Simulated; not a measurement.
Settings compared: KF

The input file (plane waves):

```yaml
crystal:
  lattice:
    - [0.01017025, 2.66767757, 2.76528089]
    - [2.75177869, -0.01044446, 2.7858956]
    - [2.76368397, 2.70019756, -0.02234974]
  atoms:
    - { symbol: K, position: [0.998738, 0.015478, 0.966133] }
    - { symbol: F, position: [0.507475, 0.475761, 0.536141] }
kpoints:
  mp_grid: { grid: [6, 6, 6], shift: [0.5, 0.5, 0.0] }
magnetization:
  spin_polarized: false
scf:
  occupations: { method: fermi_dirac }
hamiltonian:
  pseudopotentials: { kind: paw }
  xc: r2scan
basis:
  ecutwfc: 500
output:
  forces: true
  stress: true
  eigenvalues: true
```

The command:

```bash
dft run input.yaml --threads 1 --pin off --max-ram 2560MiB --backend cpu --events-out ev --progress --plain --runs-dir out
```

Origin of the cell: a known structure type with other elements, at an estimated volume, so it need not be a known compound.

The smearing width isn't typed, so it takes its default of 0.1 eV.

Output of this run (shortened):

```
Pseudopotentials: kind: paw
Pseudopotential: K, paw, valence charge 9, recommended cutoff 500 eV (meta_gga), K.paw
Pseudopotential: F, paw, valence charge 7, recommended cutoff 500 eV (meta_gga), F.paw
Functional definition: r2SCAN
  exchange = r2scan_x(k0 = k0, k1 = k1, a1 = a1)
  correlation = r2scan_c
Crystal: 2 atoms, lattice volume = 41.254 Å³
Basis set: ecut = 500 eV, 1031 PW (Γ), exchange–correlation on 120×120×120 points (64 copies of the dense FFT grid, shifted against one another)
Bands: 12, of which v1, the nominal top of the filled ones, is band 8 counted from 1 (7 counted from 0)
Symmetry: 1 space group operations
Space group: P1 (ITA 1), of the structure as read, at distance tolerance 3.5e-5 Å
[… 7 lines left out …]
Initial density: superposition of atomic densities (neutral atoms: chi_scale 0, normalization atom), corrected by the library's trained network
Functional: x = r2scan, c = r2scan; τ floored in thin density (d = 2e-4 eV/Å³)
SCF iter   1: F=—  HF=-2355.070877 eV  Δρ=7.32e-3  dr2=2.07e-2  dr2_τ=2.62e-2
SCF iter   2: F=—  HF=-2355.112770 eV  Δρ=5.34e-3  dr2=4.40e-3  dr2_τ=9.49e-4
SCF iter   3: F=—  HF=-2355.111758 eV  Δρ=1.49e-3  dr2=3.48e-4  dr2_τ=6.17e-5
SCF iter   4: F=—  HF=-2355.111729 eV  Δρ=2.19e-4  dr2=6.36e-6  dr2_τ=1.99e-6
SCF iter   5: F=—  HF=-2355.111734 eV  Δρ=5.08e-5  dr2=5.37e-7  dr2_τ=2.16e-7
SCF iter   6: F=-2355.111734 eV  HF=-2355.111734 eV  Δρ=1.15e-5  dr2=2.04e-8  dr2_τ=4.41e-9
SCF 1 converged in 6 iterations: F = -2355.111734 eV  dr2 = 2.04e-8
SCF converged after 6 iterations
Free energy (F): -2355.111734 eV
Harris-Foulkes:  -2355.111734 eV  (|F-HF|=1.23e-8)
Internal energy: -2355.111734 eV  (E = F + TS)
E sigma→0 (E₀):  -2355.111734 eV
Fermi energy:    3.919483 eV
--- Per-component energies (eV) ---
  E_band       = -148.498610
  E_kinetic    = 462.956076
  E_local      = -1159.800678  (includes V_loc(G=0)·N_el)
  E_nonlocal   = 85.175634
  E_hartree    = 420.826265
  E_xc         = -214.306178
  E_vxc        = -304.531756  (∫ρ·V_xc dr)
  E_paw        = -990.573635  (= ΣΔE_a)
  E_vpaw       = -94.102411  (= ΣTr[D̂ρ^β])
  E_aug_tail   = 0.001046  (compensation charges beyond the density's cutoff)
  E_vtau       = 20.151481  (kinetic-family band-sum trace: ∫τ·v_τ [+ j·A + Jᵃ·Aᵃ] dr)
  E_ewald      = -959.162687
  E_core_change = -0.227577  (= ΣΔE_core)
  E_smearing   = -0.000000  (= −TS)
  Σ components = -2355.111734   (vs F -2355.111734, Δ=0.00e0)
--- Forces (eV/Å), atoms counted from 1 ---
  atom   1  K      0.074113     0.386153    -0.058993
  atom   2  F     -0.074097    -0.386103     0.058965
  max |Σ_I F_I| component: 4.94e-5 eV/Å
--- Stress (GPa, compression-positive) ---
       -2.505600      -0.252170       0.043020
       -0.252170       0.250358       0.333033
        0.043020       0.333033      -2.861984
  P = ⅓ Tr σ = -1.7057 GPa (-17.057 kbar)
```

The same input was run again with these changes:

1. `scf.initial_density.chi_scale` default → 0.1; `scf.n_extra_bands` default → 1; `scf.occupations.method` fermi_dirac → methfessel_paxton; `scf.occupations.width` default → 0.01
2. `scf.lower_state_search` default → standard; `kpoints.mp_grid.shift` [0.5, 0.5, 0.0] → [0.5, 0.5, 0.5]; `scf.convergence.dr2_threshold` default → 1.0e-09
3. `scf.n_extra_bands` default → 32
4. `hamiltonian.xc` r2scan → pbesol; `basis.ecutwfc` 500 → "250 eV"

| run | end | SCF iterations | P (GPa) | max force component (eV/Å) | moment (μB) | ΔE(σ→0) (meV/atom) |
| --- | --- | --- | --- | --- | --- | --- |
| base | converged | 6 | -1.71 | 0.386 | – | 0 |
| 1 | converged | 9 | -1.71 | 0.386 | – | 0.00 |
| 2 | converged | 8 | -1.71 | 0.386 | – | 0.00 |
| 3 | converged | 6 | -1.71 | 0.386 | – | 0.00 |
| 4 | converged | 7 | -2.05 | 0.372 | – | – |

Energies are compared only where functional, datasets, charge and starting cell are the same.

Not properties of the system: run 4 (too coarse or loose: `basis.ecutwfc` = "250 eV").

Run 4: the cutoff lies below the datasets' advice.

The base run ran for 14 s of wall time on 1 CPU thread(s) of a shared host, from the program's own first density.
